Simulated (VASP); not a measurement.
Set up this calculation in VASP 6.6.1, as the native input.

- Task: relaxation of cell and atoms
- Functional: PBE
- Potentials or basis: VASP PAW PBE potentials, release 64 (Mg, O)
- Cutoff: 600 eV
- k mesh: 8 × 8 × 8
- Occupations: gaussian, width 0.02 eV
- Spin: no spin polarisation
- Target pressure: 130 GPa
- Dipole correction: no
- Further INCAR settings: ALGO = Normal; EDIFF = 1e-06; IBRION = 2; EDIFFG = -0.002; NSW = 100; ISIF = 3
- Target pressure: 130 GPa

The structure of MgO2 lies in POSCAR:

```
MgO2
1.0
   -1.9710650146      1.9710650146      2.3136103260
    1.9710650146     -1.9710650146      2.3136103260
    1.9710650146      1.9710650146     -2.3136103260
Mg O
2 4
Direct
    0.2500000000      0.2500000000      0.0000000000
    0.7500000000      0.7500000000      0.0000000000
    0.1244794767      0.6244794767      0.7489589533
    0.6244794767      0.8755205233      0.5000000000
    0.8755205233      0.3755205233      0.2510410467
    0.3755205233      0.1244794767      0.5000000000
```

The cell was built by a generator and needn't be a form met in nature.

One way to write it, as run:

INCAR

```
PREC = Accurate
ENCUT = 600
EDIFF = 1E-6
ISMEAR = 0
SIGMA = 0.02
LREAL = F
LASPH = T
NELM = 100
ALGO = Normal
ISIF = 3
LWAVE = F
LCHARG = F
GGA = PE
IBRION = 2
NSW = 100
EDIFFG = -0.002
PSTRESS = 1300.0
```

KPOINTS

```
regular mesh
0
Gamma
  8 8 8
```

Potentials or basis: VASP PAW PBE potentials, release 64 (Mg, O).

Command:

```console
$ cat potpaw_PBE.64/Mg/POTCAR potpaw_PBE.64/O/POTCAR > POTCAR
$ mpirun -np 1 vasp_std > vasp.out
```

Results of the run:

* Relaxed volume: 5.99 Å³/atom
* Relaxed cell: a = 3.621 Å, b = 3.621 Å, c = 3.621 Å, α = 114.07°, β = 114.07°, γ = 100.61°
* Space group after relaxing (to 0.05 Å): I4/mcm (No. 140)
* Energy change on relaxing (the enthalpy is what falls): +4.8 meV/atom
* Ionic steps: 13
* Pressure after relaxing: 130.0 GPa
* Band gap on the k mesh: 3.92 eV, indirect (least direct gap 4.95 eV)

Caveat: the cell is relaxed towards a set pressure, so the enthalpy falls and the energy may rise.

Wall time 5.4 min on 1 thread of Intel(R) Xeon(R) Platinum 8375C CPU @ 2.90GHz (Ice Lake), on a shared host, peak memory 0.2 GiB.
